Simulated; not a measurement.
An ordered 8-atom cell of Al₃BAs₄ on the zincblende lattice (P-43m), relaxed with r2SCAN. It is cubic, P-43m (No. 215); a = 5.468 Å in the conventional setting, 20.44 Å³ an atom. B has 4 As at 2.17 Å; As has 1 B at 2.17 Å and 3 Al at 2.44 Å; Al has 4 As at 2.44 Å.

```cif
data_structure
_symmetry_space_group_name_H-M 'P-43m'
_symmetry_Int_Tables_number 215
_cell_length_a 5.4679
_cell_length_b 5.4679
_cell_length_c 5.4679
_cell_angle_alpha 90.000
_cell_angle_beta 90.000
_cell_angle_gamma 90.000
_cell_volume 163.48
loop_
_atom_site_label
_atom_site_type_symbol
_atom_site_symmetry_multiplicity
_atom_site_Wyckoff_symbol
_atom_site_fract_x
_atom_site_fract_y
_atom_site_fract_z
_atom_site_occupancy
B1 B 1 a 0.00000 0.00000 0.00000 1
As1 As 4 e 0.22863 0.22863 0.22863 1
Al1 Al 3 c 0.50000 0.50000 0.00000 1
```

4 runs of the program on this cell differ in the functional (and in the settings that go with it). Levels are in eV from each run's valence top; v1 is the last filled band, c1 the first empty one.

Run A, mean stress 0.0 GPa (compression positive):
```tsv
point	v5	v3	v1	c1	c2	c3
Γ	-2.45	0.00	0.00	1.43	1.57	1.57
X	-3.29	-2.03	-1.21	2.11	2.49	3.90
M	-2.94	-1.56	-0.62	2.65	2.83	4.08
R	-0.88	-0.88	-0.68	0.83	2.80	2.80
```

Run B, mean stress +1.9 GPa (compression positive):
```tsv
point	v5	v3	v1	c1	c2	c3
Γ	-2.34	0.00	0.00	1.15	1.25	1.25
X	-3.25	-1.96	-1.16	1.78	2.17	3.47
M	-2.87	-1.51	-0.58	2.35	2.41	3.66
R	-0.83	-0.83	-0.64	0.58	2.30	2.30
```

Run C, mean stress -0.1 GPa (compression positive):
```tsv
point	v5	v3	v1	c1	c2	c3
Γ	-2.60	0.00	0.00	1.84	1.86	1.86
X	-3.52	-2.14	-1.27	2.46	2.85	4.26
M	-3.10	-1.63	-0.66	3.09	3.22	4.43
R	-0.94	-0.94	-0.73	1.23	3.09	3.09
```

Run D, mean stress -0.2 GPa (compression positive):
```tsv
point	v5	v3	v1	c1	c2	c3
Γ	-2.64	0.00	0.00	2.48	2.50	2.50
X	-3.60	-2.19	-1.30	3.12	3.51	4.93
M	-3.18	-1.67	-0.68	3.76	3.89	5.09
R	-0.96	-0.96	-0.75	1.86	3.74	3.74
```

**Question.** Match the runs to PBE, r2SCAN, HSE06, PBE0.

**Answer.** A is r2SCAN, B is PBE, C is HSE06, D is PBE0. In order of the gap: PBE 0.58, r2SCAN 0.83, HSE06 1.23, PBE0 1.86 eV.

The calculation is spin-unpolarised, and the structure need not be a phase that has been made.

Spin-orbit coupling is left out.

The program warns that its thresholds are loose for a hybrid's stress.

The meshes of the hybrids are coarse, so their gaps aren't converged to the digits shown.

Wall times with 8 atoms in the input: PBE band structure, 4 s; r2SCAN single point, 4.2 s; r2SCAN relaxation, 6.4 s; PBE relaxation, 7.1 s; HSE06 single point, 48 s; PBE0 single point, 51 s. They ran on 4 threads of Intel Xeon Platinum 8581C (Emerald Rapids). Launch command: `dft run input.yaml --threads 4 --pin off --max-ram 6451MiB --backend cpu --events-out ev --progress --plain --runs-dir out`. Each time covers all that its run computed. The hosts were shared, and the program was a development build.
